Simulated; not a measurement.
Set up this calculation, as the native input.

```yaml
Task: single point
Functional: PBE
Potentials_or_basis: built-in PAW
Cutoff: "420 eV (not typed: the program's choice for these potentials)"
k_mesh: 8 × 8 × 9
Occupations: gaussian, width 0.025 eV
Spin: no spin polarisation
```

Crystal: TiAs.

```
Ti As
1.0
     3.58633    0.00000    0.00000
     0.00000    3.58633    0.00000
     0.00000    0.00000    2.80932
Ti As
1 1
Cartesian
  0.0000 0.0000 0.0000
  1.7932 1.7932 0.0000
```

The cell was built by a generator and needn't be a form met in nature.

One way to write it, as run:

input.yaml

```yaml
crystal:
  lattice:
    - [3.58633, 0.0, 0.0]
    - [0.0, 3.58633, 0.0]
    - [0.0, 0.0, 2.80932]
  atoms:
    - { symbol: Ti, position: [0.0, 0.0, 0.0] }
    - { symbol: As, position: [0.5, 0.5, 0.0] }
hamiltonian:
  xc: pbe
  pseudopotentials: { kind: paw }
kpoints:
  mp_grid: { grid: [8, 8, 9] }
scf:
  occupations: { method: gaussian, width: 0.025 }
output:
  forces: true
  stress: true
  eigenvalues: true
  write_density: true
  write_potential: true
  elf: true
  volumetric_format: npy
```

Potentials or basis: built-in PAW.

The run is started by

```bash
$ dft run input.yaml --threads 2 --pin off --max-ram 5632MiB --backend cpu --events-out ev --progress --plain --runs-dir out
```

Results of the run:

```
Pressure               : 5.0 GPa
Band gap on the k mesh : none (metal or under the smearing width)
```

It took 2.1 s on 2 threads of Arm Neoverse V1, on a shared host, peak memory 0.35 GiB.
